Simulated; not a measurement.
Method: DFT PBE, scalar-relativistic, plane waves, PAW. All cells share a 420 eV cutoff and Γ-centred k meshes spaced at most about 0.3 Å⁻¹ (about 0.25 or finer for metals, 2π included). No spin polarisation.

These are static total energies at zero pressure.

Two forms of Tl2F were relaxed alike.

1.

Space group P4/mmm (No. 123). a = 6.689 Å, b = 6.689 Å, c = 5.915 Å, α = 90.00°, β = 90.00°, γ = 90.00°
| atom | site | symmetry | x | y | z |
| --- | --- | --- | --- | --- | --- |
| Tl | 4j | m.2m | 0.2611 | 0.2611 | 0.0000 |
| F | 2h | 4mm | 0.5000 | 0.5000 | 0.2232 |

2.

Space group P6/mmm (No. 191). a = 3.580 Å, b = 3.580 Å, c = 8.027 Å, α = 90.00°, β = 90.00°, γ = 120.00°
| atom | site | symmetry | x | y | z |
| --- | --- | --- | --- | --- | --- |
| Tl | 2e | 6mm | 0.0000 | 0.0000 | 0.2858 |
| F | 1a | 6/mmm | 0.0000 | 0.0000 | 0.0000 |

**Question.** Which is lower in energy, and by how much?

**Answer.** Cell 2 is lower, by 116 meV/atom. Cell 1 has space group P4/mmm (No. 123), 44.1 Å³/atom and no gap on its mesh; cell 2 has space group P6/mmm (No. 191), 29.7 Å³/atom and no gap. Counting F atoms around Tl (those within 1.25 times the shortest such distance or 1.15 times the sum of covalent radii, 1.27 where that leaves under three; the shortest distance is added where it exceeds 1.18 times the sum of covalent radii), cell 1 has Tl 2 from 2.6 Å and cell 2 has Tl 1. In cell 1, around Tl lie 2 F at 2.62 Å, 2 Tl at 3.20 Å and 2 Tl at 3.49 Å; F has 4 Tl at 2.62 Å, 1 F at 2.64 Å and 1 F at 3.27 Å. In cell 2, Tl is surrounded by 1 F at 2.29 Å and 7 Tl at 3.44–3.58 Å; around F lie 2 Tl at 2.29 Å. Both come from invented guesses. The lowest form computed isn't among them: it has space group P4/mmm (No. 123), 25.9 Å³/atom and lies 52 meV/atom below the best shown.

Weakly bound directions are ill-defined at this level, which has no dispersion term (P4/mmm), and this can change margins and order among such cells. Spin–orbit coupling, which can matter for Tl, is left out. In P6/mmm an odd number of electrons in the primitive cell allows no gap without spin; a larger cell or a magnetic state could open one. Cells relaxed within their symmetry can be saddle points. Some candidate types were left out of the draw beforehand, so a known form may be missing.
